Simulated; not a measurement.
Suppose Nb₂O₅ takes space group I4/mmm (No. 139), with Nb on 4e; O on 8f and 2a. A trial structure of Nb₂O₅ was built thus: 5-connected net, bridging atoms on its edges.

These are results of an electronic-structure code, DFT PBE, scalar-relativistic, plane waves, PAW, not measurements. Cutoff 420 eV, Γ-centred mesh, Gaussian smearing, no spin polarisation.

The zero of energy is the elements' standard structures at the same level (O₂ as a molecule); no fitted shifts are applied.

Question: Which cell and coordinates does it relax to?

Answer:

Space group I4/mmm (No. 139). a = 5.270 Å, b = 5.270 Å, c = 9.655 Å, α = 90.00°, β = 90.00°, γ = 90.00°
```tsv
atom	site	symmetry	x	y	z
Nb	4e	4mm	0.5000	0.5000	0.3034
O	8f	..2/m	0.2500	0.2500	0.2500
O	2a	4/mmm	0.0000	0.0000	0.0000
```

Nb is surrounded by 5 O at 1.90–1.93 Å; O on a site of symmetry 2/m has 2 Nb at 1.93 Å; O on a site of symmetry 4/mmm has 2 Nb at 1.90 Å. Another local minimum with the same sites may exist.

Question: Where does its energy lie, and is it a metal?

Answer: The formation energy is −2.556 eV/atom and the gap on the 8×8×8 mesh of the 7-atom cell is 1.05 eV. A negative formation energy is needed for stability but isn't enough: competing phases decide.

The last run used Gaussian smearing of 0.02 eV. Kohn–Sham gaps at this level usually fall short of measured ones. A later test with randomly moved atoms led to a structure 71 meV/atom lower, so this end is a saddle point or a shallow minimum.

Wall-clock times with 7 atoms in the input, where recorded: PBE single point, 4.8 s; PBE cell relaxation (3 runs), 16 to 48 s each. They ran on one thread of Arm Neoverse V1. Launch command: `dft run input.yaml --threads 1 --pin off --max-ram 2560MiB --backend cpu --events-out ev --progress --plain --runs-dir out`. This isn't a like-for-like benchmark. The hosts were shared, so the times are rough. The program was a development build.
